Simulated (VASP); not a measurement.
CrBr2:

```
Cr Br
1.0
     0.00000    3.30753    3.30753
     3.30753    0.00000    3.30753
     3.30753    3.30753    0.00000
Cr Br
1 2
Direct
  0.00000 0.00000 0.00000
  0.25000 0.25000 0.25000
  0.75000 0.75000 0.75000
```

Measurements of this composition are mostly on another form, of space group No. 12.

Base run:

```yaml
Program: VASP 6.6.1
Functional: PBEsol
Potentials_or_basis: VASP PAW PBE potentials, release 64 (Cr_pv, Br)
Cutoff: 520 eV
k_mesh: 5 × 5 × 5
Occupations: gaussian, width 0.05 eV
Spin: collinear spin, ferromagnetic start
Starting_moments: "[3.0, 0.0, 0.0] μB"
Hubbard_terms: Cr d U = 7 eV
```

Its results: band gap on the k mesh none (metal or under the smearing width); pressure 1.8 GPa; net moment 4.00 μB per cell; site moments Cr +4.19; Br -0.22 μB.

Question: The run is repeated on the same cell with these changes: hubbard terms from Cr d U = 7 eV to none; further incar settings from ALGO = Fast; EDIFF = 1e-06 to ALGO = Fast; EDIFF = 1e-06; NBANDS = 24. What comes out?

Answer: Band gap on the k mesh none (metal or under the smearing width); pressure -1.0 GPa; net moment 4.00 μB per cell; site moments Cr +3.75; Br -0.07 μB.

Caveats: the PAW data sets were made with another functional, which shifts forces and pressure a little; semilocal functionals often make such compounds metallic where correlation or magnetic order opens a gap, which also shifts bond lengths (some runs).

Not every run made on this cell is shown here.

Wall time of the runs with 3 atoms in the input: PBEsol+U single point, 23 s; PBEsol single point, 25 s. They ran on one MPI rank of Intel Xeon 6975P-C (Granite Rapids). Launch command: `mpirun -np 1 vasp_std > vasp.out`. The times give a sense of scale, and aren't a controlled comparison. The hosts were shared with other jobs.
